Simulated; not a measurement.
The calculation used DFT PBE, scalar-relativistic, plane waves, PAW. All cells share a 420 eV cutoff and Γ-centred k meshes spaced about 0.3 Å⁻¹ or finer (0.25 for metals, 2π included). No spin polarisation.

Temperature and zero-point effects are left out.

Two relaxed structures of BeTe₂:

A.

```yaml
crystal:
  lattice:
    - [3.53577, 0.00000, 0.00000]
    - [-1.76788, 3.06206, 0.00000]
    - [0.00000, 0.00000, 8.15243]
  atoms:
    - { symbol: Be, position: [0.33333, 0.66667, 0.00751] }
    - { symbol: Te, position: [0.33333, 0.66667, 0.29983] }
    - { symbol: Te, position: [0.00000, 0.00000, 0.84819] }
```

B.

```yaml
crystal:
  lattice:
    - [6.53333, 0.00000, 0.00000]
    - [0.00000, 6.53333, 0.00000]
    - [0.00000, 0.00000, 6.53333]
  atoms:
    - { symbol: Be, position: [0.00000, 0.00000, 0.00000] }
    - { symbol: Be, position: [0.50000, 0.00000, 0.50000] }
    - { symbol: Be, position: [0.50000, 0.50000, 0.00000] }
    - { symbol: Be, position: [0.00000, 0.50000, 0.50000] }
    - { symbol: Te, position: [0.87622, 0.12378, 0.62378] }
    - { symbol: Te, position: [0.12378, 0.87622, 0.37622] }
    - { symbol: Te, position: [0.12378, 0.62378, 0.87622] }
    - { symbol: Te, position: [0.87622, 0.37622, 0.12378] }
    - { symbol: Te, position: [0.62378, 0.87622, 0.12378] }
    - { symbol: Te, position: [0.37622, 0.12378, 0.87622] }
    - { symbol: Te, position: [0.62378, 0.62378, 0.62378] }
    - { symbol: Te, position: [0.37622, 0.37622, 0.37622] }
```

Question: Which is lower in energy, and by how much?

Answer: A is lower, by 18 meV/atom. A has space group P3m1 (No. 156), 29.4 Å³/atom and no gap on its mesh; B has the pyrite type, space group Pa-3 (No. 205), 23.2 Å³/atom and no gap. Counting Te atoms around Be (those within 1.25 times the shortest such distance or 1.15 times the sum of covalent radii), A has Be 4 and B has Be 6. B holds Te–Te pairs (shortest 2.80 Å); in A the shortest Te–Te distance is 3.54 Å. Both come from trial cells of a structure search, whose lowest cell (Ibam, 26.1 Å³/atom) lies 132 meV/atom below the lower of the two.

For metals, differences of a few meV/atom aren't resolved. Weakly bound directions are ill-defined at this level, which has no dispersion term (P3m1), and this can change margins and order among such cells. Spin–orbit coupling, which can matter for Te, is left out. The zero gap of Pa-3 may come from the functional, which often closes small gaps, or the cell may be a true semimetal. Cells relaxed within their symmetry can be saddle points. Some types were kept out of the candidates beforehand, so the set may lack a known form.

The small preference for A reflects a compromise between two bonding demands that neither cell meets together. Be²⁺ is small and favours four tellurium neighbours, as in zinc-blende BeTe; the six-fold site in pyrite-type B stretches the Be–Te contacts. B, however, has Te–Te pairs at 2.80 Å, close to a single bond, which allows the charge-balanced description Be²⁺(Te₂)²⁻. A lacks such pairs, so its tellurium is formally short of electrons, and the absence of a gap fits a partly empty Te 5p band. Better Be coordination may therefore outweigh the lost Te–Te bonding, but the missing dispersion term could also contribute to the order, since attraction would probably favour the denser B.

Neither cell is a ground-state candidate, with the Ibam cell 132 meV/atom lower. A structure combining four-coordinate Be with Te₂ pairs would resolve the conflict, though the data given don't show whether Ibam does so. Stability against decomposition into BeTe and tellurium also remains untested.

Cost: 3 of the runs behind this (PBE cell relaxation; inputs of 3 to 12 atoms) needed 50 s to 2.4 min of wall time each, on one thread of AMD EPYC 9R45 (Zen 5). Launch command: `dft run input.yaml --threads 1 --pin off --max-ram 2560MiB --backend cpu --events-out ev --progress --plain --runs-dir out`. The hosts were shared with other jobs. The program was a development build.
